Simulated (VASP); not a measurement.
# ZnS: convergence, charges projected on sites

ZnS, F-43m (no. 216), 2 atoms in the cell. PBEsol, site projections; PAW potentials Zn, S (PBE set). VASP 6.6.1.

Wanted: projected electrons within 0.01 e.

Projected electrons: the deviation is the largest of any single atom's charge.

POSCAR:
```
ZnS
1.0
    0.0000000000      2.7020000000      2.7020000000
    2.7020000000      0.0000000000      2.7020000000
    2.7020000000      2.7020000000      0.0000000000
Zn S
1 1
Direct
    0.7500000000      0.7500000000      0.7500000000
    0.0000000000      0.0000000000      0.0000000000
```

The series start from Cutoff ENCUT (eV): 500; k mesh: 7 × 7 × 7; PREC: Accurate. Each series keeps the choices made before it, and each single choice may use up half of a tolerance. Times cover all steps of a run.

## Cutoff ENCUT (eV)

| Cutoff ENCUT (eV) | Projected electrons, largest deviation (e) | Time (s) |
|---|---|---|
| 300 | 0.008 | 11 |
| 400 | 0.003 | 21 |
| 500 | 0.001 | 24 |
| 700 (reference) | 0.000 | 39 |

Chosen: 400, the loosest value from which every tighter one stays within half of the tolerance.

## k mesh

| k mesh | Projected electrons, largest deviation (e) |
|---|---|
| 3 × 3 × 3 | 0.023 |
| 5 × 5 × 5 | 0.004 |
| 7 × 7 × 7 | 0.004 |
| 9 × 9 × 9 | 0.004 |
| 12 × 12 × 12 (reference) | 0.000 |

Chosen: 5 × 5 × 5.

## PREC

| PREC | Projected electrons, largest deviation (e) |
|---|---|
| Accurate | 0.000 |
| Normal | 0.001 |
| Single | 0.000 |

Chosen: Normal; it ran faster than the first row here, though the host's load varied.

## All choices together

| Input | Projected electrons, largest deviation (e) |
|---|---|
| program defaults, k points 0.5 per Å apart (naive) | 0.017 |
| chosen settings | 0.005 |
| reference settings throughout | 0.000 |

The tolerance is met.

## The input

INCAR.step1:
```
  ALGO = Normal
  EDIFF = 1E-6
  ENCUT = 400
  GGA = PS
  ISMEAR = 0
  KPAR = 2
  LASPH = T
  LCHARG = F
  LREAL = F
  LWAVE = T
  NBANDS = 16
  NELM = 120
  PREC = Normal
  SIGMA = 0.02
```

INCAR.step2, as INCAR.step1 but for:
```
- ALGO = Normal
- LWAVE = T
- NELM = 120
+ ALGO = None
+ ISTART = 1
+ LORBIT = 11
+ LWAVE = F
+ NELM = 1
```

INCAR.step3, as INCAR.step2 but for:
```
- LORBIT = 11
+ LORBIT = 1
+ RWIGS = 1.220 1.050
```

KPOINTS:
```
Automatic mesh
0
Gamma
  5 5 5
  0 0 0
```

Commands (each step's output is kept before the next begins):
```
cat potpaw_PBE.64/Zn/POTCAR potpaw_PBE.64/S/POTCAR > POTCAR
cp INCAR.step1 INCAR
mpirun -np 2 vasp_std > vasp.out
cp INCAR.step2 INCAR
mpirun -np 2 vasp_std > vasp.out
cp INCAR.step3 INCAR
mpirun -np 2 vasp_std > vasp.out
```

Limits: no moments are computed without spin; projected charges hang on the spheres or projectors and don't add up to the electrons in the cell.

The chosen input took VASP 6.6.1 4.1 s on 2 cores (AMD EPYC 7R43 (Zen 3)), a shared host.
